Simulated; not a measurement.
**Structure optimisation: phosphorus, bcc**

All numbers below come from an electronic-structure code, DFT, BLYP, plane waves (420 eV) with PAW, scalar-relativistic. The PAW files were generated under PBE, with cores re-solved for the functional.

k-point mesh 14×14×14, Fermi-Dirac smearing 0.1 eV, no spin polarisation. Cell and atoms relax.

Starting structure:

```yaml
crystal:
  lattice:
    - [-1.56127, 1.56127, 1.56127]
    - [1.56127, -1.56127, 1.56127]
    - [1.56127, 1.56127, -1.56127]
  atoms:
    - { symbol: P, position: [0.00000, 0.00000, 0.00000] }
```

What cell does the relaxation end in?

Im-3m with a = 3.193 Å; 16.28 Å³ per atom against 15.22 at the start (6.9 %).

How much energy does the relaxation gain?

16.6 meV per atom.

The BLYP relaxation behind this took 2.8 s of wall time on 2 threads (processor not recorded). The program was a development build.
